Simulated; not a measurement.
LaC2 in the CaC2-type structure

Method: HSE06, scalar-relativistic; no spin polarisation; PAW, 420 eV, Γ-centred 8×8×8 mesh, 0.05 eV Gaussian smearing. The datasets are the program's generated set soft_2.

```yaml
crystal:
  lattice:
    - [-1.96797, 1.96797, 3.27276]
    - [1.96797, -1.96797, 3.27276]
    - [1.96797, 1.96797, -3.27276]
  atoms:
    - { symbol: La, position: [0.00000, 0.00000, 0.00000] }
    - { symbol: C, position: [0.40206, 0.40206, 0.00000] }
    - { symbol: C, position: [0.59794, 0.59794, 0.00000] }
```

The start was a prototype's sites filled with these elements; the Crystallography Open Database holds the compound in this structure.

The volume is at zero pressure for this level.

The cell has space group I4/mmm (read at 0.01 Å). In it the stress is 0.26, 0.26, 0.25, 0.00, 0.00, 0.00 GPa and the largest force component 0.000 eV/Å. Each change below starts from this cell, without further relaxation. Stress is in GPa, positive in compression, in the order xx, yy, zz, yz, xz, xy; energies are counted from the cell above and are free energies with the smearing's entropy, which match forces and stress in a metal.

Q: One atom was moved along a Cartesian axis, and these forces appeared. Which atom, and about how far?
```
atom  Fx (eV/Å)      Fy      Fz
 La1      0.000   0.375   0.005
  C2      0.000  -0.622   0.342
  C3      0.000   0.247  -0.347
```

A: Atom 2 (C) is moved by 0.12 Å along y; the energy changes by 36.5 meV per cell.

Q: What stress follows from an engineering strain of 1 % in xy, atoms carried along?

A: 0.28, 0.28, 0.24, 0.00, 0.00, -0.47 GPa; the energy changes by 0.7 meV per cell.
The change of the stress over the strain gives a clamped-atom stiffness of about 47 GPa for this component.

Scalar-relativistic only: spin–orbit splittings of the heavy atoms' levels are missing. The cell is a metal with an odd number of electrons, and spin polarisation wasn't tried. Pressures of hybrids are less tightly converged. For a metal under a hybrid functional this mesh is coarse.

The forces show a stiff C2 dumbbell held in a much softer lanthanum cage. Moving one carbon sideways lengthens the C–C bond only to second order, yet the two carbons pull on each other along z with 0.342 and -0.347 eV/Å, while La feels almost nothing in that direction. The sideways restoring force is instead shared between La and the partner carbon, which are both drawn after the displaced atom.

This fits the usual picture of trivalent lanthanum and an acetylide-like anion. The electron left over after forming C2²⁻ enters states of mixed La 5d and C–C π* character, making the compound metallic and weakening the bond relative to a pure triple bond, though it remains strong.

The xy shear stiffness of about 47 GPa is more than a clamped-atom estimate: in this space group, such a shear cannot couple linearly to any internal displacement of La or C, so relaxing the atoms would leave it unchanged. The energy rise for a single displaced carbon doesn't by itself separate libration of the dumbbell from its translation, but the forces on the two carbons do: because the carbons are equivalent by symmetry, the sideways forces give a positive restoring constant for both motions, so both are stable at the zone centre.

Run times: 3 timed runs behind this (HSE06 single point; inputs of 3 atoms) took 65 s to 5.4 min of wall time each, on 4 threads of Arm Neoverse V2. Launch command: `dft run input.yaml --threads 4 --pin off --max-ram 8192MiB --backend cpu --events-out ev --progress --plain --runs-dir out`. The hosts were shared with other jobs. The program was a development build.
